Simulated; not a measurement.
Crystal: Tm, fcc type, 1 atom in the cell.

All numbers below come from r²SCAN, all-electron LAPW, point nucleus.

k-mesh 11×11×11 Γ-centred; Fermi–Dirac smearing of 0.1 eV; no spin polarisation; no spin–orbit coupling.

The fit to the energies gives V₀ = 35.030 Å³/atom (a₀ = 5.194 Å), B₀ = 18.6 GPa, B₀′ = 3.00.

Q: What pressure does the program print at V = 35.675 Å³/atom, and how far above the lowest computed point (V = 34.615 Å³/atom) does the energy lie?

A: -0.33 GPa and 0.38 meV/atom. All points:

```json
{"V (Å³/atom)": "32.496", "a (Å)": "5.0656", "E − E(min) (meV/atom)": "11.49", "P (GPa)": "1.57"}
{"V (Å³/atom)": "33.555", "a (Å)": "5.1200", "E − E(min) (meV/atom)": "3.53", "P (GPa)": "0.86"}
{"V (Å³/atom)": "34.615", "a (Å)": "5.1734", "E − E(min) (meV/atom)": "0.00", "P (GPa)": "0.23"}
{"V (Å³/atom)": "35.675", "a (Å)": "5.2256", "E − E(min) (meV/atom)": "0.38", "P (GPa)": "-0.33"}
{"V (Å³/atom)": "36.734", "a (Å)": "5.2769", "E − E(min) (meV/atom)": "4.24", "P (GPa)": "-0.82"}
```

This cubic structure is a model: it isn't the usual form of the substance at ambient conditions, and such phases are metastable or hypothetical. The k-mesh is modest, so these values aren't fully converged in k. The open f shell is treated without spin here, so this is a model state and not the ground state. With an open f shell the self-consistent state may not be the lowest one.
